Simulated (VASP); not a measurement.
# NiSi₂: convergence, transport in the constant relaxation-time approximation

NiSi₂, Fm-3m (no. 225), 3 atoms in the cell. PBE, Boltzmann transport, constant relaxation time; PAW potentials Ni, Si (PBE set). VASP 6.6.1.

Wanted: conductivity at 300 K within 3 %; Seebeck coefficient at 300 K within 1.5 uV/K.

POSCAR:
```
Si2Ni
1.0
    0.0000000000      2.7030000000      2.7030000000
    2.7030000000      0.0000000000      2.7030000000
    2.7030000000      2.7030000000      0.0000000000
Ni Si
1 2
Direct
    0.0000000000      0.0000000000      0.0000000000
    0.7500000000      0.7500000000      0.7500000000
    0.2500000000      0.2500000000      0.2500000000
```

The series start from Dense mesh (KPOINTS_ELPH): 21x21x21; TRANSPORT_NEDOS and ELPH_FERMI_NEDOS together: 501; Mesh of the SCF: 12x12x12; Cutoff ENCUT (eV): 440; ELPH_NBANDS: 11 over half the electrons; ELPH_ISMEAR: -24; PREC: Accurate; KPAR: 4. Each series keeps the choices made before it, and each single choice may use up half of a tolerance.

## Dense mesh (KPOINTS_ELPH)

| Dense mesh (KPOINTS_ELPH) | Conductivity at 300 K (S/m) | Seebeck coefficient at 300 K (uV/K) | SCF iterations | Time (s) |
|---|---|---|---|---|
| 9x9x9 | 4.5e6 | -3.5 | 20 | 22 |
| 14x14x14 | 5.75e6 | -6.8 | 20 | 30 |
| 21x21x21 | 6.16e6 | -5.1 | 20 | 54 |
| 29x29x29 | 6.32e6 | -4.2 | 20 | 90 |
| 41x41x41 (reference) | 6.39e6 | -4.2 | 20 | 222 |

Chosen: 29x29x29, the loosest value from which every tighter one stays within half of the tolerance.

## TRANSPORT_NEDOS and ELPH_FERMI_NEDOS together

| TRANSPORT_NEDOS and ELPH_FERMI_NEDOS together | Conductivity at 300 K (S/m) | Seebeck coefficient at 300 K (uV/K) | SCF iterations | Time (s) |
|---|---|---|---|---|
| 51 | 6.32e6 | -4.2 | 20 | 93 |
| 201 | 6.32e6 | -4.2 | 20 | 92 |
| 501 | 6.32e6 | -4.2 | 20 | 90 |
| 2001 | 6.32e6 | -4.2 | 20 | 93 |
| 5001 (reference) | 6.32e6 | -4.2 | 20 | 102 |

Chosen: 51.

## Mesh of the SCF

| Mesh of the SCF | Conductivity at 300 K (S/m) | Seebeck coefficient at 300 K (uV/K) | SCF iterations | Time (s) |
|---|---|---|---|---|
| 5x5x5 | 6.35e6 | -4.2 | 19 | 85 |
| 7x7x7 | 6.33e6 | -4.2 | 19 | 84 |
| 12x12x12 | 6.32e6 | -4.2 | 20 | 93 |
| 16x16x16 (reference) | 6.32e6 | -4.2 | 20 | 106 |

Chosen: 5x5x5.

## Cutoff ENCUT (eV)

| Cutoff ENCUT (eV) | Conductivity at 300 K (S/m) | Seebeck coefficient at 300 K (uV/K) | SCF iterations | Time (s) |
|---|---|---|---|---|
| 300 | 6.34e6 | -4.2 | 19 | 38 |
| 360 | 6.34e6 | -4.2 | 19 | 37 |
| 440 (reference) | 6.35e6 | -4.2 | 19 | 85 |

Chosen: 300.

## ELPH_NBANDS

| ELPH_NBANDS | Conductivity at 300 K (S/m) | Seebeck coefficient at 300 K (uV/K) | SCF iterations | Time (s) |
|---|---|---|---|---|
| 5 over half the electrons | 6.34e6 | -4.2 | 19 | 27 |
| 7 over half the electrons | 6.34e6 | -4.2 | 19 | 33 |
| 11 over half the electrons | 6.34e6 | -4.2 | 19 | 38 |
| 19 over half the electrons (reference) | 6.34e6 | -4.2 | 19 | 53 |

Chosen: 5 over half the electrons.

## ELPH_ISMEAR

| ELPH_ISMEAR | Conductivity at 300 K (S/m) | Seebeck coefficient at 300 K (uV/K) | SCF iterations | Time (s) |
|---|---|---|---|---|
| -24 | 6.34e6 | -4.2 | 19 | 27 |
| -15 | 6.34e6 | -4.2 | 19 | 33 |
| 0 | 6.35e6 | -4.2 | 19 | 28 |

Chosen: -24; no other choice that stays within half of the tolerance saves 30 % of the time.

## PREC

| PREC | Conductivity at 300 K (S/m) | Seebeck coefficient at 300 K (uV/K) | SCF iterations | Time (s) |
|---|---|---|---|---|
| Accurate | 6.34e6 | -4.2 | 19 | 27 |
| Normal | 6.34e6 | -4.2 | 19 | 17 |

Chosen: Normal, the fastest of those that stay within half of the tolerance.

## KPAR

| KPAR | Conductivity at 300 K (S/m) | Seebeck coefficient at 300 K (uV/K) | SCF iterations | Time (s) |
|---|---|---|---|---|
| 4 | 6.34e6 | -4.2 | 19 | 17 |
| 1 | 6.34e6 | -4.2 | 19 | 18 |

Chosen: 4.

## All choices together

| Input | Conductivity at 300 K (S/m) | Seebeck coefficient at 300 K (uV/K) | Time (s) |
|---|---|---|---|
| defaults, no KPOINTS_ELPH (naive) | 4.31e6 | 3.9 | 5.7 |
| chosen settings | 6.34e6 | -4.2 | 17 |
| reference settings throughout | 6.4e6 | -4.2 | 386 |

The tolerance is met.

## The input

INCAR:
```
SYSTEM = Si2Ni
PREC = Normal ; ENCUT = 300
EDIFF = 1E-8 ; LREAL = .False.
LASPH = .True. ; LWAVE = .False.
LCHARG = .False. ; ALGO = Normal
NELM = 100 ; ISMEAR = 1
SIGMA = 0.1 ; GGA = PE
ISPIN = 2 ; MAGMOM = 1 0 0
LMAXMIX = 4 ; ELPH_MODE = TRANSPORT
ELPH_SCATTERING_APPROX = CRTA ; TRANSPORT_RELAXATION_TIME = 1E-14
ELPH_ISMEAR = -24 ; ELPH_SELFEN_TEMPS = 200 300 400 600 800
ELPH_SELFEN_CARRIER_DEN = 0.0 ; TRANSPORT_NEDOS = 51
KPAR = 4 ; ELPH_FERMI_NEDOS = 51
ELPH_NBANDS = 14
```

KPOINTS:
```
Automatic mesh
0
Gamma
  5 5 5
  0 0 0
```

KPOINTS_ELPH:
```
Automatic mesh
0
Gamma
  29 29 29
  0 0 0
```

Commands:
```
cat potpaw_PBE.64/Ni/POTCAR potpaw_PBE.64/Si/POTCAR > POTCAR
mpirun -np 4 vasp_std > vasp.out
```

Limits: Conductivity and heat conductivity scale with the typed relaxation time, here the same at all temperatures, so the change of scattering with temperature is missing.

The chosen input took VASP 6.6.1 17 s on 4 cores (Intel Xeon 6975P-C (Granite Rapids)), a shared host.

## An input that fails: SERTA without the electron-phonon potential

VASP's message: Failed to open phelel_params.hdf5.  Please check if the file is present in the current path.

Changes against the starting input:
```
- ELPH_SCATTERING_APPROX = CRTA
+ ELPH_SCATTERING_APPROX = SERTA
```
